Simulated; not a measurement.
The calculation used an electronic-structure code, DFT PBE, scalar-relativistic, plane waves, PAW. Settings: cutoff 420 eV, Γ-centred meshes spaced at most about 0.3 Å⁻¹ (2π included), Gaussian smearing. No spin polarisation in the final relaxations.

These are static total energies at zero pressure.

Two forms of InGaN₂ were relaxed alike.

A.

```yaml
crystal:
  lattice:
    - [3.37700, 0.00000, 0.00000]
    - [0.00000, 3.37700, 0.00000]
    - [0.00000, 0.00000, 4.83900]
  atoms:
    - { symbol: In, position: [0.50000, 0.50000, 0.50000] }
    - { symbol: Ga, position: [0.00000, 0.00000, 0.00000] }
    - { symbol: N, position: [0.00000, 0.50000, 0.77940] }
    - { symbol: N, position: [0.50000, 0.00000, 0.22060] }
```

B.

```yaml
crystal:
  lattice:
    - [1.58757, 0.91659, 5.20884]
    - [-1.58757, 0.91659, 5.20884]
    - [0.00000, -1.83317, 5.20884]
  atoms:
    - { symbol: In, position: [0.50000, 0.50000, 0.50000] }
    - { symbol: Ga, position: [0.00000, 0.00000, 0.00000] }
    - { symbol: N, position: [0.25789, 0.25789, 0.25789] }
    - { symbol: N, position: [0.74211, 0.74211, 0.74211] }
```

**Question.** Which is lower in energy, and by how much?

**Answer.** A is lower, by 0.35 eV/atom. A has In and Ga ordered on zinc blende sites, space group P-4m2 (No. 115), 13.8 Å³/atom and a gap of 0.19 eV on its mesh; B has In and Ga ordered on rock salt sites, space group R-3m (No. 166), 11.4 Å³/atom and a gap of 0.45 eV. Counting N atoms around Ga and In (those within 1.25 times the shortest such distance or 1.15 times the sum of covalent radii), A has In 4, Ga 4 and B has In 6, Ga 6. The lower one is the more open, so pressure narrows the difference. In A, In has 4 N at 2.16 Å; around Ga lie 4 N at 2.00 Å; around N lie 2 Ga at 2.00 Å and 2 In at 2.16 Å. In B, In is surrounded by 6 N at 2.32 Å; Ga is surrounded by 6 N at 2.18 Å; around N lie 3 Ga at 2.18 Å and 3 In at 2.32 Å. Both come from invented guesses.

Kohn–Sham gaps at this level usually fall short of measured ones. Cells relaxed within their symmetry can be saddle points.

The preference for A fits the bonding habits of both parent nitrides. With four neighbours, N can form directed, strongly covalent sp³-type bonds to Ga and In. In B each cation gains two neighbours, but the Ga–N contacts lengthen from 2.00 to 2.18 Å and the In–N contacts from 2.16 to 2.32 Å. The extra, more ionic contacts evidently don't repay the weaker individual bonds, and crowding among the N anions probably adds to the cost. In both forms N sits closer to Ga than to In, as expected from the smaller size of Ga.

The denser B should gain ground under compression, in line with the known pressure-induced change of GaN and InN to rock salt, though no transition pressure follows from these data. The gap doesn't track stability here: the favoured form has the smaller one, probably because its conduction-band edge is a low-lying, dispersive state of cation s character. Wurtzite-derived orderings, the natural competitors given the parent nitrides, are absent, so A isn't established as the ground state.

Time and hardware: of two of the runs behind this (PBE cell relaxation; inputs of 4 atoms), the shorter took 42 s of wall time and the longer 81 s, on one thread of Arm Neoverse V1. Launch command: `dft run input.yaml --threads 1 --pin off --max-ram 2560MiB --backend cpu --events-out ev --progress --plain --runs-dir out`. The hosts were shared, and the program was a development build.
